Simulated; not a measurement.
What DFT gives for V3GeH

```
CELL_PARAMETERS angstrom
5.36511 0.00000 0.00000
-2.68255 4.64632 0.00000
-2.68255 1.54877 5.36954
ATOMIC_POSITIONS crystal
V 0.91120 0.71880 0.74460
V 0.28120 0.44780 0.74460
V 0.55220 0.08880 0.74460
V 0.08880 0.28120 0.25540
V 0.71880 0.55220 0.25540
V 0.44780 0.91120 0.25540
H 0.33020 0.66980 0.99060
H 0.66980 0.33020 0.00940
Ge 0.05900 0.94100 0.17700
Ge 0.94100 0.05900 0.82300
```

Level: r2SCAN, no spin polarisation; 500 eV; 6×6×6 Γ-centred mesh; fermi-dirac occupations (width 0.1 eV); the program, fixed geometry.

Q: Describe some of the short contacts.

A: Ge–Ge at 1.90 Å: least valence density 0.94 e/Å³ and ELF 0.46 there. V–Ge at 2.00 Å: least valence density 0.93 e/Å³ and ELF 0.45 there. V–H at 2.17 Å: least valence density 0.22 e/Å³ and ELF 0.17 there. These are pseudo-fields; inside the PAW spheres they differ from the all-electron ones.

Q: What is the formation energy?

A: 1.75 eV an atom against the elements' usual phases (free molecules for gases, crystals otherwise, with no correction for O₂ or N₂), so at this geometry it isn't bound against them. Relaxing would lower it.

Q: What happens at the Fermi level?

A: It is a metal, with about 12 states/eV a cell as the mean within 0.25 eV of the Fermi level, mostly V d (91 %).

Q: What does the stress say?

A: The pressure is 25.3 GPa (compression positive), so with the atoms held at these fractions the cell would first expand; the forces are large, so a full relaxation may end otherwise. The principal stresses 8.4, 33.8, 33.8 GPa differ, so its shape would change too.

Origin: a known structure type with other elements, at an estimated volume, so it need not be a known compound. Caveats: no spin polarisation, so a magnetic state may lie lower; atoms or cell far from equilibrium.

The run behind this (10 atoms in its input) needed 2.2 min of wall time on one thread (processor not recorded). The program was a development build.
